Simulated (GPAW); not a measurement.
GaF in GPAW: convergence with bands over the usual count

GaF:

```
Ga F
1.0
     0.00000    2.57696    2.57696
     2.57696    0.00000    2.57696
     2.57696    2.57696    0.00000
Ga F
1 1
Direct
  0.25000 0.25000 0.25000
  0.00000 0.00000 0.00000
```

The cell was built by a generator and needn't be a form met in nature.

- Program: GPAW 26.7.0
- Task: convergence study
- Functional: LDA
- Potentials or basis: the program's PAW data sets (release 1.2.1) made for this functional
- Cutoff: 800 eV
- Basis: pw
- k mesh: 9 × 9 × 9
- Occupations: fermi-dirac, width 0.05 eV
- Spin: no spin polarisation

These are the settings of the first run; the series varies bands over the usual count, with any setting tied to it.

Hardware: 1 thread of Arm Neoverse V2, with other jobs on the host.

```tsv
bands over the usual count	energy less the tightest run, at zero smearing (meV/atom)	SCF cycles	CPU time (s)	peak memory (GiB)
0.72	0.00	9	8.8	0.15
0.8	0.00	9	9.5	0.15
0.9	0.00	9	11	0.16
1	0.00	9	12	0.16
1.3	0.00	9	14	0.16
1.7	0.00	9	19	0.16
2.5	0.00	9	29	0.18
```

Against the tightest run, the energy stays within 1 meV/atom from 0.72 on. The tightest run that finished is the yardstick and may itself not be fully converged.
